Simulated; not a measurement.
H started in the widest void in spinel ZnGa2O4, 57 atoms, charge −1

Computed with DFT, PBEsol, PAW, plane waves.

Input:

```yaml
crystal:
  lattice:
    - [8.340016, 0.000000, 0.000000]
    - [0.000000, 8.340016, 0.000000]
    - [0.000000, 0.000000, 8.340016]
  atoms:
    - { symbol: Zn, position: [0.874386, 0.372907, 0.372391] }
    - { symbol: Zn, position: [0.372472, 0.877754, 0.375551] }
    - { symbol: Zn, position: [0.377545, 0.373098, 0.878495] }
    - { symbol: Zn, position: [0.127413, 0.129163, 0.123814] }
    - { symbol: Zn, position: [0.874789, 0.873138, 0.872360] }
    - { symbol: Zn, position: [0.623070, 0.628570, 0.124683] }
    - { symbol: Zn, position: [0.624634, 0.124710, 0.626565] }
    - { symbol: Zn, position: [0.122727, 0.622932, 0.625500] }
    - { symbol: Ga, position: [0.499406, 0.000679, 0.002277] }
    - { symbol: Ga, position: [0.749478, 0.250005, 0.998765] }
    - { symbol: Ga, position: [0.750688, 0.998612, 0.248620] }
    - { symbol: Ga, position: [0.001807, 0.502102, 0.996976] }
    - { symbol: Ga, position: [0.254557, 0.751044, 0.997123] }
    - { symbol: Ga, position: [0.998742, 0.007476, 0.500552] }
    - { symbol: Ga, position: [0.504984, 0.500557, 0.501706] }
    - { symbol: Ga, position: [0.252319, 0.248796, 0.498099] }
    - { symbol: Ga, position: [0.247797, 0.497473, 0.252138] }
    - { symbol: Ga, position: [0.500824, 0.249042, 0.250282] }
    - { symbol: Ga, position: [0.748286, 0.752821, 0.495933] }
    - { symbol: Ga, position: [0.251626, 0.001065, 0.744139] }
    - { symbol: Ga, position: [0.749387, 0.496850, 0.754260] }
    - { symbol: Ga, position: [0.999573, 0.753380, 0.244198] }
    - { symbol: Ga, position: [0.996289, 0.252819, 0.750526] }
    - { symbol: Ga, position: [0.498863, 0.752686, 0.752518] }
    - { symbol: O, position: [0.512476, 0.008780, 0.235627] }
    - { symbol: O, position: [0.735383, 0.241627, 0.239057] }
    - { symbol: O, position: [0.513227, 0.239635, 0.007941] }
    - { symbol: O, position: [0.738000, 0.007609, 0.011624] }
    - { symbol: O, position: [0.013944, 0.515229, 0.236406] }
    - { symbol: O, position: [0.238490, 0.742120, 0.241184] }
    - { symbol: O, position: [0.011772, 0.739438, 0.007224] }
    - { symbol: O, position: [0.238106, 0.510788, 0.008146] }
    - { symbol: O, position: [0.013702, 0.016495, 0.741258] }
    - { symbol: O, position: [0.242043, 0.237640, 0.742915] }
    - { symbol: O, position: [0.009462, 0.235353, 0.511802] }
    - { symbol: O, position: [0.236551, 0.012977, 0.512955] }
    - { symbol: O, position: [0.264868, 0.262287, 0.263898] }
    - { symbol: O, position: [0.486864, 0.485887, 0.262547] }
    - { symbol: O, position: [0.491655, 0.260296, 0.489946] }
    - { symbol: O, position: [0.258588, 0.494550, 0.491828] }
    - { symbol: O, position: [0.505542, 0.513794, 0.738675] }
    - { symbol: O, position: [0.739708, 0.739214, 0.736898] }
    - { symbol: O, position: [0.510898, 0.735020, 0.511727] }
    - { symbol: O, position: [0.740460, 0.513819, 0.511884] }
    - { symbol: O, position: [0.759059, 0.760746, 0.255646] }
    - { symbol: O, position: [0.985528, 0.987002, 0.260599] }
    - { symbol: O, position: [0.989528, 0.759766, 0.489051] }
    - { symbol: O, position: [0.758633, 0.984256, 0.486340] }
    - { symbol: O, position: [0.764434, 0.261898, 0.761543] }
    - { symbol: O, position: [0.987987, 0.490223, 0.763726] }
    - { symbol: O, position: [0.992220, 0.263832, 0.992581] }
    - { symbol: O, position: [0.759776, 0.490600, 0.992287] }
    - { symbol: O, position: [0.265115, 0.758030, 0.761373] }
    - { symbol: O, position: [0.488060, 0.986567, 0.763279] }
    - { symbol: O, position: [0.488909, 0.764588, 0.988307] }
    - { symbol: O, position: [0.262108, 0.990377, 0.985031] }
    - { symbol: H, position: [0.498505, 0.712254, 0.290992] }
  symmetry: { detect: false }
kpoints:
  mp_grid: { grid: [1, 1, 1], shift: [0.25, 0.25, 0.25] }
hamiltonian:
  xc: pbesol
total_charge: -1
scf:
  occupations: { method: fermi_dirac, width: 0.01 }
relax:
  f_tol: 0.03
  max_steps: 80
  escape_saddle: false
  adjacent_minimum: "off"
output:
  forces: true
  eigenvalues: true
  populations: true
  charged_corrections: { epsilon: 10.4 }
```

Command:

```sh
dft run in.yaml --threads 8 --pin off --max-ram 17100MiB --runs-dir r --events-out ev --progress --plain
```

The program printed, less machine lines and repeats, with […] for rows cut from tables:

```
Pseudopotentials: kind: paw
Functional definition: PBEsol
  exchange = pbesol_x
  correlation = pbesol_c
Crystal: 57 atoms, lattice volume = 580.097 Å³
Basis set: ecut = 420 eV, 11363 PW (Γ), exchange–correlation on 120×120×120 points (8 copies of the dense FFT grid, shifted against one another)
Bands: 306, of which v1, the nominal top of the filled ones, is band 249 counted from 1 (248 counted from 0)
Symmetry: 1 space group operations
k-points: 1
Non-local potential: Zn, projectors of the file, l = 0: 2, l = 1: 2, l = 2: 3, l = 3: 1
Non-local potential: Ga, projectors of the file, l = 0: 2, l = 1: 2, l = 2: 3, l = 3: 1
Non-local potential: O, projectors of the file, l = 0: 2, l = 1: 2, l = 2: 1
Non-local potential: H, projectors of the file, l = 0: 2, l = 1: 1
PAW form: soft (Blöchl's): semilocal exchange-correlation on the pseudo side does not see the compensation charge
PAW frozen core: Zn, regenerated for the run's functional, and the local potential with it (the file was generated under x = pbe(κ = 0.804, μ = 0.2195149727645171), c = pbe(β = 0.06672455060314922))
PAW frozen core: Ga, regenerated for the run's functional, and the local potential with it (the file was generated under x = pbe(κ = 0.804, μ = 0.2195149727645171), c = pbe(β = 0.06672455060314922))
PAW frozen core: O, regenerated for the run's functional, and the local potential with it (the file was generated under x = pbe(κ = 0.804, μ = 0.2195149727645171), c = pbe(β = 0.06672455060314922))
PAW one-centre angular grid: Zn, 590 points (default); XC on 64 Gauss nodes
PAW one-centre angular grid: Ga, 590 points (default); XC on 64 Gauss nodes
PAW one-centre angular grid: O, 110 points (default); XC on 64 Gauss nodes
PAW one-centre angular grid: H, 110 points (default); XC on 64 Gauss nodes
Initial density: superposition of atomic densities (neutral atoms scaled as one to the charged cell's electrons: chi_scale 0, normalization atom), corrected by the library's trained network
Initial wavefunctions: pseudopotential atomic-orbital guess
Functional: x = pbesol(κ = 0.804, μ = 0.12345679012345678), c = pbesol(β = 0.046)
SCF iter   1: F=—  HF=-104109.653488 eV  |F-HF|=—  |Δ(HF+E_count)|=         —  Δρ=2.53e-2  dr2=3.54e0  ethr=1.77e-3  ⟨swp⟩=6.0  Hψ=1085  notcnv=0  defer=36
preconditioner: auto → Resta (q_TF=auto, 2.660 Å⁻¹)  ε∞=5.4  [insulator: Δε(μ)=1.172 eV  Ē_g=16.381 eV  σ=0.010 eV  W_gap=1.00  n_scr=178 (ndim 8)  ℏωp=34.4 eV  f_vac=0.024  D(μ)=0.00/eV (n_scr^D=0)  ε∞_Penn≈5.4]
SCF iter   2: F=—  HF=-104108.767966 eV  |F-HF|=—  |Δ(HF+E_count)|=   8.86e-1  Δρ=6.14e-3  dr2=1.42e-1  ethr=7.10e-4  ⟨swp⟩=3.0  Hψ=601  notcnv=0  defer=53
SCF iter   3: F=—  HF=-104108.730458 eV  |F-HF|=—  |Δ(HF+E_count)|=   3.75e-2  Δρ=3.02e-3  dr2=5.71e-2  ethr=2.85e-5  ⟨swp⟩=2.0  Hψ=470  notcnv=0  defer=53
SCF iter   4: F=—  HF=-104108.720462 eV  |F-HF|=—  |Δ(HF+E_count)|=   1.00e-2  Δρ=1.62e-3  dr2=1.54e-2  ethr=1.15e-5  ⟨swp⟩=2.0  Hψ=382  notcnv=0  defer=53
SCF iter   5: F=—  HF=-104108.719412 eV  |F-HF|=—  |Δ(HF+E_count)|=   1.05e-3  Δρ=5.71e-4  dr2=1.53e-3  ethr=3.08e-6  ⟨swp⟩=2.0  Hψ=479  notcnv=0  defer=53
[…]
SCF 1 converged in 8 iterations: F = -104108.719881 eV  dr2 = 6.22e-6
  greatest PAW one-centre occupation: 0.998 electrons in one spin orbital (limit 2), on the Ga atom at site 11 (counted from 0), in its partial waves of l = 2
relax step   1: F+E_penalty+E_count = -104108.71988075 eV  Δ(F+E_penalty+E_count) = +0.000e0 eV  max|allowed force component| = 1.531e0 eV/Å  Δτ_max = 0.0000 Å  (8 SCF iters, dr2 threshold 2.25e-5 eV, accepted)
Initial density: handed on by an earlier stage of this run
Initial wavefunctions: those handed on with the density
[…]
preconditioner: auto → Resta (q_TF=auto, 2.660 Å⁻¹)  ε∞=5.3  [insulator: Δε(μ)=1.287 eV  Ē_g=16.592 eV  σ=0.010 eV  W_gap=1.00  n_scr=178 (ndim 8)  ℏωp=34.4 eV  f_vac=0.016  D(μ)=0.00/eV (n_scr^D=0)  ε∞_Penn≈5.3]
[…]
SCF 2 converged in 7 iterations: F = -104109.552990 eV  dr2 = 1.62e-5
  greatest PAW one-centre occupation: 0.998 electrons in one spin orbital (limit 2), on the Ga atom at site 17 (counted from 0), in its partial waves of l = 2
relax step   2: F+E_penalty+E_count = -104109.55298980 eV  Δ(F+E_penalty+E_count) = -8.331e-1 eV  max|allowed force component| = 1.198e0 eV/Å  Δτ_max = 0.1964 Å  (7 SCF iters, dr2 threshold 1.00e-4 eV, accepted)
preconditioner: auto → Resta (q_TF=auto, 2.660 Å⁻¹)  ε∞=5.3  [insulator: Δε(μ)=1.879 eV  Ē_g=16.593 eV  σ=0.010 eV  W_gap=1.00  n_scr=178 (ndim 8)  ℏωp=34.4 eV  f_vac=0.018  D(μ)=0.00/eV (n_scr^D=0)  ε∞_Penn≈5.3]
[…]
SCF 3 converged in 7 iterations: F = -104110.150241 eV  dr2 = 9.89e-6
  greatest PAW one-centre occupation: 0.998 electrons in one spin orbital (limit 2), on the Ga atom at site 22 (counted from 0), in its partial waves of l = 2
relax step   3: F+E_penalty+E_count = -104110.15024073 eV  Δ(F+E_penalty+E_count) = -5.973e-1 eV  max|allowed force component| = 5.783e-1 eV/Å  Δτ_max = 0.1932 Å  (7 SCF iters, dr2 threshold 8.98e-5 eV, accepted)
[…]
preconditioner: auto → Resta (q_TF=auto, 2.660 Å⁻¹)  ε∞=5.3  [insulator: Δε(μ)=1.486 eV  Ē_g=16.599 eV  σ=0.010 eV  W_gap=1.00  n_scr=178 (ndim 8)  ℏωp=34.4 eV  f_vac=0.019  D(μ)=0.00/eV (n_scr^D=0)  ε∞_Penn≈5.3]
[…]
SCF 4 converged in 5 iterations: F = -104110.203691 eV  dr2 = 1.84e-5
relax step   4: F+E_penalty+E_count = -104110.20369057 eV  Δ(F+E_penalty+E_count) = -5.345e-2 eV  max|allowed force component| = 8.738e-2 eV/Å  Δτ_max = 0.0662 Å  (5 SCF iters, dr2 threshold 7.79e-5 eV, accepted)
[…]
preconditioner: auto → Resta (q_TF=auto, 2.660 Å⁻¹)  ε∞=5.3  [insulator: Δε(μ)=1.522 eV  Ē_g=16.592 eV  σ=0.010 eV  W_gap=1.00  n_scr=178 (ndim 8)  ℏωp=34.4 eV  f_vac=0.019  D(μ)=0.00/eV (n_scr^D=0)  ε∞_Penn≈5.3]
[…]
SCF iter   3: F=—  HF=-104110.205613 eV  |F-HF|=—  |Δ(HF+E_count)|=   1.90e-4  Δρ=1.01e-4  dr2=3.83e-5  ethr=1.29e-7  ⟨swp⟩=2.0  Hψ=467  notcnv=0  defer=53
SCF iter   4: F=—  HF=-104110.205752 eV  |F-HF|=—  |Δ(HF+E_count)|=   1.39e-4  Δρ=3.82e-5  dr2=6.90e-6  ethr=7.70e-9  ⟨swp⟩=2.0  Hψ=488  notcnv=0  defer=53
SCF iter   5: F=—  HF=-104110.205753 eV  |F-HF|=—  |Δ(HF+E_count)|=   1.40e-6  Δρ=2.15e-5  dr2=2.09e-6  ethr=1.39e-9  ⟨swp⟩=2.0  Hψ=390  notcnv=0  defer=53
SCF iter   6: F=—  HF=-104110.205753 eV  |F-HF|=—  |Δ(HF+E_count)|=   4.71e-7  Δρ=4.45e-6  dr2=1.60e-7  ethr=4.20e-10  ⟨swp⟩=2.0  Hψ=488  notcnv=0  defer=53
SCF iter   7: F=-104110.205753 eV  HF=-104110.205753 eV  |F-HF|=1.07e-8  |Δ(HF+E_count)|=   3.73e-9  Δρ=2.05e-6  dr2=2.53e-8  ethr=2.01e-11  ⟨swp⟩=10.0  Hψ=1166  notcnv=0
SCF 5 converged in 7 iterations: F = -104110.205753 eV  dr2 = 2.53e-8
relax step   5: F+E_penalty+E_count = -104110.20575271 eV  Δ(F+E_penalty+E_count) = -2.062e-3 eV  max|allowed force component| = 1.423e-2 eV/Å  Δτ_max = 0.0125 Å  (7 SCF iters, accepted)
SCF converged after 7 iterations
Free energy (F): -104110.205753 eV
Harris-Foulkes:  -104110.205753 eV  (|F-HF|=1.07e-8)
Internal energy: -104110.205753 eV  (E = F + TS)
E sigma→0 (E₀):  -104110.205753 eV
Fermi energy:    11.273373 eV
--- Per-component energies (eV) ---
  E_band       = 171.562587
  E_kinetic    = 8560.849579
  E_local      = -51632.538508  (includes V_loc(G=0)·N_el)
  E_nonlocal   = 13471.585283
  E_hartree    = 22666.318923
  E_xc         = -4508.310232
  E_vxc        = -4343.950675  (∫ρ·V_xc dr)
  E_paw        = -50588.681259  (= ΣΔE_a)
  E_vpaw       = -11217.095361  (= ΣTr[D̂ρ^β])
  E_aug_tail   = 0.074047  (compensation charges beyond the density's cutoff)
  E_ewald      = -42100.819282
  E_core_change = 21.315698  (= ΣΔE_core)
  E_smearing   = -0.000000  (= −TS)
  E_closure    = 0.000000  (closes the sum)
  E_deformation_potential = -17.082821  (in the stress; not in F)
  Σ components = -104110.205753   (vs F -104110.205753, Δ=0.00e0)
--- Forces (eV/Å), atoms counted from 1 ---
  atom   1  Zn     0.00355853     0.00144789     0.00199808
  atom   2  Zn     0.01422746    -0.00238959    -0.00767068
  atom   3  Zn     0.00089290    -0.00107678    -0.00271811
  atom   4  Zn    -0.00250501    -0.00188078    -0.00060818
  atom   5  Zn     0.00118824     0.00563051     0.00032743
  atom   6  Zn    -0.01377461     0.00354996     0.00853116
  atom   7  Zn    -0.00112885     0.00160209     0.00169561
  atom   8  Zn    -0.00053040    -0.00306037    -0.00017174
  atom   9  Ga     0.00023162     0.00194682     0.00051916
  atom  10  Ga     0.00624550    -0.00209179    -0.00606903
  atom  11  Ga    -0.00355832     0.00353029     0.00033365
  atom  12  Ga    -0.00072309    -0.00700748    -0.00353983
  atom  13  Ga     0.00304552     0.00066002    -0.00210357
  atom  14  Ga     0.00251104     0.00436824     0.00656888
  atom  15  Ga    -0.00101635    -0.00215717    -0.00117117
  atom  16  Ga    -0.00470460     0.00044389     0.00581105
  atom  17  Ga     0.00393741    -0.00196569     0.00171247
  atom  18  Ga     0.00042254     0.00021270    -0.00161388
  atom  19  Ga    -0.00212061    -0.00159004    -0.00021458
  atom  20  Ga    -0.00570202     0.00552667     0.00134682
  atom  21  Ga     0.00380933    -0.00754887    -0.00053456
  atom  22  Ga     0.00000542     0.00080509    -0.00055094
  atom  23  Ga     0.00025270     0.00005911    -0.00197633
  atom  24  Ga    -0.00023811     0.00194047     0.00071355
  atom  25  O      0.00114306    -0.00361159     0.00675258
  atom  26  O     -0.00281483    -0.00371335    -0.00107689
  atom  27  O      0.00055597    -0.00001871     0.00078960
  atom  28  O      0.00027991    -0.00207891     0.00209229
  atom  29  O      0.00159626     0.00433879     0.00080998
  atom  30  O     -0.00188011    -0.00349588    -0.00568635
  atom  31  O      0.00334156     0.00058697     0.00552157
  atom  32  O      0.00334873     0.00529764     0.00435661
  atom  33  O     -0.00284636    -0.00257453     0.00089515
  atom  34  O      0.00211424     0.00408683     0.00310259
  atom  35  O     -0.00363370     0.00242814    -0.00188981
  atom  36  O     -0.00403219     0.00186850     0.00248729
  atom  37  O      0.00387040     0.00302520    -0.00127554
  atom  38  O     -0.00176953     0.00260719    -0.00548219
  atom  39  O      0.00066738     0.00020433    -0.00203869
  atom  40  O     -0.00130505     0.00171488    -0.00377040
  atom  41  O      0.00096354     0.00324159    -0.00036245
  atom  42  O     -0.00440455     0.00192842    -0.00398921
  atom  43  O      0.00650508     0.00523406    -0.00180725
  atom  44  O      0.00122989     0.00532229    -0.00260479
  atom  45  O      0.00122510     0.00283471     0.00597347
  atom  46  O     -0.00270483    -0.00466715    -0.00158295
  atom  47  O     -0.00389660    -0.00077868    -0.00440133
  atom  48  O     -0.00338675    -0.00553889    -0.00363316
  atom  49  O     -0.00293232    -0.00222897    -0.00307462
  atom  50  O      0.00126867     0.00234746    -0.00043981
  atom  51  O      0.00124766    -0.00039316     0.00198563
  atom  52  O      0.00314351    -0.00197303    -0.00282878
  atom  53  O      0.00297755    -0.00119052     0.00463993
  atom  54  O      0.00035441    -0.00329756     0.00079790
  atom  55  O     -0.00315184    -0.00681577     0.00103814
  atom  56  O     -0.00134335    -0.00519871     0.00266420
  atom  57  H     -0.00005212    -0.00042475     0.00140127
  max |Σ_I F_I| component: 2.21e-5 eV/Å
--- Charged-cell corrections in eV (Makov–Payne, q = -1.000 e, ε = 10.400) ---
  F (periodic)     = -104110.205753  (uncorrected; the corrections below are reported, never added to it)
  E_corr1          = +0.235519  (monopole, q²α_M/2εL)
  F Makov-Payne    = -104109.970233  (F + E_corr1; no measured alignment; for a localised charge, not one spread in a band: unchecked)
--- Band table (eV) ---
  k-point 0: bands = ["-10.4382", "-10.0926", "-10.0889", "-10.0682", "-9.6265", "-9.5864", "-9.5813", "-9.2633", "-9.0435", "-9.0341", "-9.0233", "-8.9533", "-8.9259", "-8.9121", "-8.9025", "-8.8778", "-8.8774", "-8.8512", "-8.8504", "-8.8440", "-8.7600", "-8.7419", "-8.7293", "-8.7277", "-8.7151", "-8.7103", "-8.6983", "-8.6856", "-8.6735", "-8.6586", "-8.6558", "-8.6304", "-4.5211", "-4.4840",  …
--- Relaxed structure (5 steps of the walk, 5 accepted, 0 SCFs on fresh bases) ---
  F+E_penalty+E_count = -104110.20575271 eV   max|allowed force component| = 1.423e-2 eV/Å
  atoms:
    - { symbol: Zn, position: [0.8755360702236998, 0.37394259412864617, 0.37608610853798047] }
    - { symbol: Zn, position: [0.38295181956702895, 0.8663276313655257, 0.3671020048849971] }
    - { symbol: Zn, position: [0.37422961251429243, 0.3738954311822514, 0.8746747834612085] }
    - { symbol: Zn, position: [0.1245817987592733, 0.12572549617835754, 0.12501703760678515] }
    - { symbol: Zn, position: [0.8755676603444579, 0.8753072294994422, 0.8746747451172199] }
    - { symbol: Zn, position: [0.6171517215467831, 0.6333198908665941, 0.1339822487630892] }
    - { symbol: Zn, position: [0.6258936668701975, 0.12575219433525714, 0.6264686907440906] }
    - { symbol: Zn, position: [0.12453820879389424, 0.6243321976359915, 0.6264216527422468] }
    - { symbol: Ga, position: [0.5000706589500247, 0.0011224999304979655, -0.0007465662497683268] }
    - { symbol: Ga, position: [0.7490167941170734, 0.2524090968104346, 1.0017346668497518] }
    - { symbol: Ga, position: [0.7511343418487652, 1.0008630511400196, 0.2503672140210784] }
    - { symbol: Ga, position: [-0.002247915259643982, 0.5010009604264827, 1.0016879232239067] }
    - { symbol: Ga, position: [0.24899376204859985, 0.7500067883491871, 0.9995147872011527] }
    - { symbol: Ga, position: [1.0023595323652545, -0.0012949025397801005, 0.4993862750634562] }
    - { symbol: Ga, position: [0.5000499347283681, 0.4985493589869598, 0.501857281516896] }
    - { symbol: Ga, position: [0.2510667279441474, 0.2472959132223754, 0.49942136569592915] }
    - { symbol: Ga, position: [0.24898554376413673, 0.4987729198393678, 0.2507080149658104] }
    - { symbol: Ga, position: [0.5000490622449019, 0.2498209982944129, 0.2506033848993736] }
    - { symbol: Ga, position: [0.7510999249183362, 0.7496952570603314, 0.5016139998314026] }
    - { symbol: Ga, position: [0.2511021023236998, -0.001322587005697713, 0.7479747070587375] }
    - { symbol: Ga, position: [0.7490516893630039, 0.5009749526983623, 0.7530987145492842] }
    - { symbol: Ga, position: [1.0000576661722997, 0.7498143757593236, 0.25057713061731574] }
    - { symbol: Ga, position: [1.0000615867648246, 0.24980415313753612, 0.7505972387116349] }
    - { symbol: Ga, position: [0.5000424031869772, 0.7497954219583793, 0.7505569969990246] }
    - { symbol: O, position: [0.5134184385745035, 0.023155503182701116, 0.2364338088868698] }
    - { symbol: O, position: [0.7423155028109896, 0.2393901513209231, 0.2385576400498019] }
    - { symbol: O, position: [0.5120340909142679, 0.23965004771138304, 0.008408293240263702] }
    - { symbol: O, position: [0.739705555647255, 0.011762220917386245, 0.010836849297155693] }
    - { symbol: O, position: [0.01045655006915107, 0.5075806594095451, 0.2387045581624988] }
    - { symbol: O, position: [0.22661691668034847, 0.736303965564276, 0.2370569702288273] }
    - { symbol: O, position: [0.010465991901962719, 0.7379771275100258, 0.008306767036778193] }
    - { symbol: O, position: [0.2383878831515442, 0.5103782907555442, 0.011099864943866505] }
    - { symbol: O, position: [0.012161135968510888, 0.011831905841041839, 0.7383084231633622] }
    - { symbol: O, position: [0.23784291768694546, 0.23754174744343712, 0.7382938800880464] }
    - { symbol: O, position: [0.012157490322765599, 0.23757914089199156, 0.5125839997921453] }
    - { symbol: O, position: [0.24232862630394855, 0.007411914808988685, 0.5081171218871472] }
    - { symbol: O, position: [0.25777588661890627, 0.26027757368502535, 0.2626019351079336] }
    - { symbol: O, position: [0.48670085061137874, 0.47650850043786996, 0.2646732741653656] }
    - { symbol: O, position: [0.4880633585469025, 0.2600183339869646, 0.49275666828839076] }
    - { symbol: O, position: [0.2604284684942508, 0.4879143330393378, 0.49028558216425355] }
    - { symbol: O, position: [0.5120326976091895, 0.5076280922509223, 0.7403895458022587] }
    - { symbol: O, position: [0.7423278867407618, 0.7377810756785899, 0.7401134018841794] }
    - { symbol: O, position: [0.5133642747921338, 0.7357106373117105, 0.5238827020110134] }
    - { symbol: O, position: [0.739668942343645, 0.5101056776569032, 0.5124930815333222] }
    - { symbol: O, position: [0.7734980062917342, 0.7633520400043291, 0.26405285732009043] }
    - { symbol: O, position: [0.9896715475032911, 0.9920810148897824, 0.2624042889413879] }
    - { symbol: O, position: [0.9896481102396277, 0.7616978383508968, 0.4928006441327943] }
    - { symbol: O, position: [0.7617222539376568, 0.9892975369629952, 0.4899950683459996] }
    - { symbol: O, position: [0.7622862255131143, 0.26209705665451205, 0.762849870096374] }
    - { symbol: O, position: [0.9879768197729701, 0.48780757165469957, 0.7627941484658869] }
    - { symbol: O, position: [0.9879651363157828, 0.2620882554364985, 0.988558807946155] }
    - { symbol: O, position: [0.7578008514166282, 0.4922675064271895, 0.9929842067672456] }
    - { symbol: O, position: [0.2577911292199607, 0.761860697001102, 0.7609865026864931] }
    - { symbol: O, position: [0.4880902451544028, 0.9920142711387269, 0.7607235864334868] }
    - { symbol: O, position: [0.4867113433268636, 0.7639656949956074, 0.9772235033578041] }
    - { symbol: O, position: [0.260447112927964, 0.9895694746929241, 0.9886107597155246] }
    - { symbol: H, position: [0.5000563784902448, 0.7498592191259108, 0.25049898124467407] }
--- Löwdin populations: 57 sites ---
  site symbol       q [e]
     0     Zn     10.5079
     1     Zn     10.5276
[…]
    55      O      6.7756
    56      H      1.4516
  spilling = 0.004772 (of n_electrons = 498.000000)
```

Total energies depend on the potentials used, so only differences within one code and one set of settings carry meaning.

One k point and one spin start were run, so the state needn't be the lowest, and an added charge can sit in a band of the host.

Time: 28 s of wall time on 8 threads of a Platinum 8259CL processor, on a host shared with other runs; peak host memory 1.4 GiB.
